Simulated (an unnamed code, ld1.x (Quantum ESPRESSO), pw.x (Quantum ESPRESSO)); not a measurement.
**Equation-of-state test of one TM potential (tungsten)**

- Element: tungsten
- Generator: ld1.x (Quantum ESPRESSO) 7.5
- Type: norm-conserving Troullier–Martins (Kleinman–Bylander form)
- Functional: PBE
- Relativity: scalar-relativistic
- Frozen core: [Xe] 4f14
- Valence charge: 6
- Reference configuration: 5d4 6s0 6p0 (charge +2)
- Partial waves: 6p (bound, empty): rc 3.20 bohr; 5d (bound): rc 2.15 bohr; 6s (bound, empty): rc 2.20 bohr
- Local potential: the s channel
- Core correction: none

Crystal test: bcc W in pw.x 7.5, no spin, 14³ k-points, Fermi–Dirac smearing 0.01 Ry, cutoffs 45/180 Ry. The reference is all-electron LAPW (unnamed code) with the same functional, mesh and smearing; V0 and B0 come from Birch–Murnaghan fits to the pressures at five volumes. Errors are pseudo minus all-electron; Δ is the rms difference of the E(V) curves that follow from these fits, minima aligned, over ±6 % about the mean V0. Mesh and smearing are coarse, so the numbers serve the comparison and aren't converged zero-temperature values; the lattice is a test structure that the element need not adopt.

All-electron: a0 = 3.184 Å (V0 = 16.15 Å³/atom), B0 = 300.6 GPa.

Q: How far does the potential miss the all-electron equation of state?

A: mean pressure error (GPa): -12.01; a0 (Å): 3.143; a0 error (%): -1.29; B0 error (%): +10.9; Δ (meV/atom): 42.5. The largest radius (3.20 bohr) exceeds half the bond length (2.60 bohr), so the spheres overlap, which is one possible source of error among others. This is a poor potential for the solid.

```tsv
V (Å³/atom)	P all-electron (GPa)	P pseudo (GPa)
15.323	17.51	4.55
15.727	8.35	-4.12
16.130	0.30	-11.70
16.533	-6.79	-18.33
16.936	-13.02	-24.11
```

Q: At the middle volume, how do free energy and pressure move when the wave cutoff is lowered (ecutrho kept at four times it)?

A:

| cutoff (Ry) | shift of F (meV/atom) | shift of P (GPa) |
| --- | --- | --- |
| 20 | +1652.5 | -59.38 |
| 27 | +172.6 | -10.75 |
| 36 | +3.1 | -0.03 |

The run at the middle volume (104 k-points, 11 iterations) took about 9.3 s on one core of a shared host (Neoverse-V1, 64 threads, 503 GiB, load 22).
